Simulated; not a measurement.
A strain series on GaSb (wurtzite): uniaxial along z, other directions held

Wurtzite GaSb, relaxed with r2SCAN in a PAW code, then strained (uniaxial along z, other directions held; changes of length per length, axes as in the cell below) with the atoms relaxed again within the symmetry that is left. It is hexagonal, P6_3mc (No. 186); a = 4.324 Å, c = 7.120 Å in the conventional setting, 28.82 Å³ an atom. Ga has 4 Sb at 2.65–2.66 Å; Sb has 4 Ga at 2.65–2.66 Å. Simulation only: spin-unpolarised, and no claim that this is the phase found in nature.

```xyz
4
Lattice="4.3236 0.0000 0.0000 -2.1618 3.7444 0.0000 0.0000 0.0000 7.1200" Properties=species:S:1:pos:R:3 pbc="T T T"
Ga    0.0000    2.4963    0.0032
Ga    2.1618    1.2481    3.5632
Sb    0.0000    2.4963    2.6668
Sb    2.1618    1.2481    6.2268
```

Gaps are the least over each mesh (r2SCAN 12×12×4 when unstrained) and the special points, which keep their unstrained names; stress is the change from the unstrained cell, compression positive.

| strain (%) | gap, r2SCAN (eV) | edges, r2SCAN | stress along the strain, r2SCAN (GPa) | energy rise, r2SCAN (meV/atom) |
| --- | --- | --- | --- | --- |
| -4.0 | 0.006 | Γ | +5.34 | 19.7 |
| -3.0 | 0.175 | Γ | +3.98 | 11.1 |
| -2.0 | 0.265 | Γ | +2.59 | 5.0 |
| -1.0 | 0.338 | Γ | +1.26 | 1.3 |
| 0.0 | 0.407 | Γ | 0.00 | 0.0 |
| +1.0 | 0.300 | Γ | -1.18 | 0.9 |
| +2.0 | 0.191 | Γ | -2.29 | 3.8 |
| +2.5 | 0.139 | Γ | -2.82 | 6.0 |

Between zero and the nearest strains the slope of the r2SCAN gap against strain is +0.069 eV per percent for negative and -0.108 for positive strain; it falls either way, as happens when edge states split or other valleys take over.

Spin-orbit coupling is left out, which matters wherever the heavy atoms make up the band edges.

Gaps or overlaps of about a tenth of an eV are at the limit of these meshes: between the points read a gap can be smaller or closed.

Run times: 8 timed runs behind this (r2SCAN single point; inputs of 4 atoms) took 15 to 33 s of wall time each (median 16 s), on 2 to 4 threads of AMD EPYC 7R13 (Zen 3) or Intel Xeon at 2.5 GHz (Skylake/Cascade Lake). Launch command of the longest: `dft run input.yaml --threads 4 --pin off --max-ram 4608MiB --backend cpu --events-out ev --progress --plain --runs-dir out`. The hosts were shared with other jobs. The program was a development build.
